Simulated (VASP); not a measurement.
# SrO in VASP: relaxation of the atoms with LDA

Aim: the relaxation of the atoms of SrO with LDA.

Program: VASP 6.6.1. These are calculated values, not measurements. Logs are shortened: lines on timing, memory, paths and dates and some standing lists are left out, and cuts for length are marked.

### Step 1. The structure

The cell holds a slab with vacuum, 12 atoms: a = 3.589 Å, b = 3.589 Å, c = 26.689 Å, α = 90.00°, β = 90.00°, γ = 90.00°.

The cell was built by a generator and needn't be a form met in nature.

### Step 2. Relaxation of the atoms, LDA

Input file INCAR:

```
ALGO = Normal
DIPOL = 0.5 0.5 0.500
EDIFF = 1E-6
EDIFFG = -0.01
ENCUT = 520
IBRION = 2
IDIPOL = 3
ISIF = 2
ISMEAR = 0
KPAR = 4
LASPH = T
LCHARG = F
LDIPOL = T
LREAL = F
LWAVE = F
NELM = 120
NSW = 90
PREC = Accurate
SIGMA = 0.03
```

Input file KPOINTS:

```
k-points
0
Gamma
  7 7 1
```

Input file POSCAR:

```
SrO
1.0
    3.5889911900      0.0000000000      0.0000000000
    0.0000000000      3.5889911900      0.0000000000
    0.0000000000      0.0000000000     26.6890000000
Sr O
6 6
Direct
    0.0000000000      0.0000000000      0.2622803400
    0.5000000000      0.5000000000      0.3573682000
    1.0000000000      1.0000000000      0.4524560700
    0.5000000000      0.5000000000      0.5475439300
    1.0000000000      1.0000000000      0.6426318000
    0.5000000000      0.5000000000      0.7377196600
    0.5000000000      0.5000000000      0.2622803400
    0.0000000000      1.0000000000      0.3573682000
    0.5000000000      0.5000000000      0.4524560700
    0.0000000000      1.0000000000      0.5475439300
    0.5000000000      0.5000000000      0.6426318000
    1.0000000000      1.0000000000      0.7377196600
```

Potentials or basis: VASP PAW LDA potentials, release 64 (Sr_sv, O).

On the command line:

```bash
$ cat potpaw_LDA.64/Sr_sv/POTCAR potpaw_LDA.64/O/POTCAR > POTCAR
$ mpirun -np 4 vasp_std > vasp.out
```

OUTCAR:

```text
EDIFF = 1E-6
   EDIFFG = -0.01
   ENCUT = 520
   IBRION = 2
   ISIF = 2
   ISMEAR = 0
   LASPH = T
   LREAL = F
   NELM = 120
   NSW = 90
   PREC = Accurate

 ion  position               nearest neighbor table
   1  0.000  0.000  0.262-   8 2.54   7 2.54   7 2.54   7 2.54   7 2.54   2 3.59   2 3.59   2 3.59
                             2 3.59   3 5.08
   2  0.500  0.500  0.357-   7 2.54   8 2.54   8 2.54   8 2.54   8 2.54   9 2.54   1 3.59   1 3.59
                             1 3.59   1 3.59   3 3.59   3 3.59   3 3.59   3 3.59   4 5.08
   3  0.000  0.000  0.452-  10 2.54   9 2.54   9 2.54   9 2.54   9 2.54   8 2.54   4 3.59   4 3.59
                             4 3.59   4 3.59   2 3.59   2 3.59   2 3.59   2 3.59   1 5.08   5 5.08
   4  0.500  0.500  0.548-   9 2.54  10 2.54  10 2.54  10 2.54  10 2.54  11 2.54   3 3.59   3 3.59
                             3 3.59   3 3.59   5 3.59   5 3.59   5 3.59   5 3.59   2 5.08   6 5.08
   5  0.000  0.000  0.643-  12 2.54  11 2.54  11 2.54  11 2.54  11 2.54  10 2.54   6 3.59   6 3.59
                             6 3.59   6 3.59   4 3.59   4 3.59   4 3.59   4 3.59   3 5.08
   6  0.500  0.500  0.738-  11 2.54  12 2.54  12 2.54  12 2.54  12 2.54   5 3.59   5 3.59   5 3.59
                             5 3.59   4 5.08
   7  0.500  0.500  0.262-   2 2.54   1 2.54   1 2.54   1 2.54   1 2.54
   8  0.000  0.000  0.357-   1 2.54   2 2.54   2 2.54   2 2.54   2 2.54   3 2.54
   9  0.500  0.500  0.452-   4 2.54   3 2.54   3 2.54   3 2.54   3 2.54   2 2.54
  10  0.000  0.000  0.548-   3 2.54   4 2.54   4 2.54   4 2.54   4 2.54   5 2.54
  11  0.500  0.500  0.643-   6 2.54   5 2.54   5 2.54   5 2.54   5 2.54   4 2.54
  12  0.000  0.000  0.738-   5 2.54   6 2.54   6 2.54   6 2.54   6 2.54

  LATTYP: Found a simple tetragonal cell.
 ALAT       =     3.5889911900
 C/A-ratio  =     7.4363514946

  Lattice vectors:

 A1 = (   3.5889911900,   0.0000000000,   0.0000000000)
 A2 = (   0.0000000000,   3.5889911900,   0.0000000000)
 A3 = (   0.0000000000,   0.0000000000,  26.6890000000)

Analysis of symmetry for initial positions (statically):
=====================================================================
 Subroutine PRICEL returns:
 Original cell was already a primitive cell.

 Routine SETGRP: Setting up the symmetry group for a
 simple tetragonal supercell.

 Subroutine GETGRP returns: Found 16 space group operations
 (whereof  8 operations were pure point group operations)
 out of a pool of 16 trial point group operations.

The static configuration has the point symmetry C_4v.
 The point group associated with its full space group is D_4h.

[... 174 lines left out ...]
  Direction    XX          YY          ZZ          XY          YZ          ZX
  --------------------------------------------------------------------------------------
  -------------------------------------------------------------------------------------
  Total       -2.9914167     -2.9914167     -1.5597197      0.0000000      0.0000000     -0.0000000
  in kB      -13.9415290    -13.9415290     -7.2690900      0.0000000      0.0000000     -0.0000000
  external PRESSURE =     -11.7173827 kB  Pullay stress =       0.0000000 kB
[... 119 lines left out ...]
  FREE ENERGIE OF THE ION-ELECTRON SYSTEM (eV)
  ---------------------------------------------------
  free  energy   TOTEN  =       -79.2317466375 eV

  energy  without entropy=      -79.2317466375  energy(sigma->0) =      -79.23174664

[... ionic steps 4 to 13 ...]

--------------------------------------- Ionic step       14  -------------------------------------------

 number of electron      96.0000031 magnetization

------------------------ aborting loop because EDIFF is reached ----------------------------------------
[... 41 lines left out ...]
--------------------------------------- Ionic step       15  -------------------------------------------

 number of electron      96.0000033 magnetization

 dipolmoment           0.000000      0.000000     -0.000000 electrons x Angstroem

------------------------ aborting loop because EDIFF is reached ----------------------------------------

  FORCE on cell =-STRESS in cart. coord.  units (eV):
  Direction    XX          YY          ZZ          XY          YZ          ZX
  --------------------------------------------------------------------------------------
  -------------------------------------------------------------------------------------
  Total       -2.6633825     -2.6633825     -0.1130983      0.0000000      0.0000000      0.0000000
  in kB      -12.4127222    -12.4127222     -0.5270960      0.0000000      0.0000000      0.0000000
  external PRESSURE =      -8.4508468 kB  Pullay stress =       0.0000000 kB
[... 33 lines left out ...]
--------------------------------------- Ionic step       16  -------------------------------------------

 number of electron      96.0000035 magnetization

 dipolmoment           0.000000      0.000000      0.000000 electrons x Angstroem

 Free energy of the ion-electron system (eV)
  ---------------------------------------------------
  ext. energy  EPLUGINS =         0.00000000
  ---------------------------------------------------
  free energy    TOTEN  =       -79.24362570 eV

  energy without entropy =      -79.24362570  energy(sigma->0) =      -79.24362570

 E-fermi :  -0.4709     XC(G=0):  -6.6112

 val. band max:       -0.6908179681   @ k =   0.0000   0.0000   0.0000
 cond. band min:       1.9677424504   @ k =   0.0000   0.0000   0.0000
 fundamental gap:      2.6585604185
 Fermi energy:        -0.4708550039

 k-point     1 :       0.0000    0.0000    0.0000
  band No.  band energies     occupation
      1     -33.1134      2.00000
      2     -33.1133      2.00000
      3     -32.8597      2.00000
      4     -32.7570      2.00000
      5     -32.5862      2.00000
      6     -32.5788      2.00000
[... 589 lines left out ...]
     56       5.3793      0.00000
     57       5.8492      0.00000

------------------------ aborting loop because EDIFF is reached ----------------------------------------

 vacuum level on the upper side and lower side of the slab       (xc-potential included)        -0.007        -0.007

  FORCE on cell =-STRESS in cart. coord.  units (eV):
  Direction    XX          YY          ZZ          XY          YZ          ZX
  --------------------------------------------------------------------------------------
  -------------------------------------------------------------------------------------
  Total       -2.6478264     -2.6478264     -0.0508751      0.0000000      0.0000000      0.0000000
  in kB      -12.3402227    -12.3402227     -0.2371038      0.0000000      0.0000000      0.0000000
  external PRESSURE =      -8.3058497 kB  Pullay stress =       0.0000000 kB
[... 27 lines left out ...]
  FREE ENERGIE OF THE ION-ELECTRON SYSTEM (eV)
  ---------------------------------------------------
  free  energy   TOTEN  =       -79.2436257036 eV

  energy  without entropy=      -79.2436257036  energy(sigma->0) =      -79.24362570

 reached required accuracy - stopping structural energy minimisation

 vacuum level on the upper side and lower side of the slab         3.209         3.209
```

It took 15 min on 4 MPI ranks of AMD EPYC 7R13 (Zen 3), shared host; peak memory 0.4 GiB.

Results:

```yaml
Free_energy: -79.2436 eV
Energy_gained_by_relaxing: 4.0 meV/atom
Ionic_steps: 16
Largest_force_after_relaxing: 0.004 eV/Å
Band_gap_on_the_k_mesh: 2.66 eV, direct
```

Forces on the atoms (eV/Å):
```
Sr   0.000  0.000 -0.002
Sr   0.000  0.000 -0.003
Sr   0.000  0.000 -0.004
Sr   0.000  0.000  0.004
Sr   0.000  0.000  0.003
Sr   0.000  0.000  0.002
O    0.000  0.000  0.000
O    0.000  0.000 -0.001
O    0.000  0.000  0.002
O    0.000  0.000 -0.002
O    0.000  0.000  0.001
O    0.000  0.000  0.000
```

Step by step:
| step | energy change (eV) | largest force (eV/Å) | pressure (GPa) |
| --- | --- | --- | --- |
| 1 | 0.0000 | 0.4734 | -1.17 |
| 2 | -0.0239 | 0.2829 | -1.17 |
| 3 | -0.0364 | 0.2256 | -1.15 |
| 4 | -0.0448 | 0.1347 | -1.08 |
| 5 | -0.0459 | 0.0919 | -1.04 |
| 6 | -0.0472 | 0.0241 | -1.00 |
| 7 | -0.0472 | 0.0215 | -0.99 |
| 8 | -0.0474 | 0.0179 | -0.98 |
| 9 | -0.0477 | 0.0257 | -0.95 |
| 10 | -0.0478 | 0.0208 | -0.95 |
| 11 | -0.0480 | 0.0195 | -0.93 |
| 12 | -0.0480 | 0.0248 | -0.92 |
| 13 | -0.0481 | 0.0222 | -0.91 |
| 14 | -0.0482 | 0.0295 | -0.87 |
| 15 | -0.0483 | 0.0130 | -0.85 |
| 16 | -0.0483 | 0.0043 | -0.83 |

Final structure:
```
Sr O
1.0
     3.58899    0.00000    0.00000
     0.00000    3.58899    0.00000
     0.00000    0.00000   26.68900
Sr O
6 6
Cartesian
  0.0000 0.0000 7.0239
  1.7945 1.7945 9.5372
  0.0000 3.5890 12.0734
  1.7945 1.7945 14.6156
  3.5890 0.0000 17.1518
  1.7945 1.7945 19.6651
  1.7945 1.7945 7.0917
  0.0000 0.0000 9.5054
  1.7945 1.7945 12.0887
  3.5890 3.5890 14.6003
  1.7945 1.7945 17.1836
  0.0000 0.0000 19.5973
```

Levels at points of the mesh, in eV from the valence-band top:
```
           k point  band 45  band 46  band 47  band 48  band 49  band 50  band 51  band 52
(0.00, 0.00, 0.00)     0.00     0.00     0.00     0.00     2.66     2.74     2.97     3.30
```
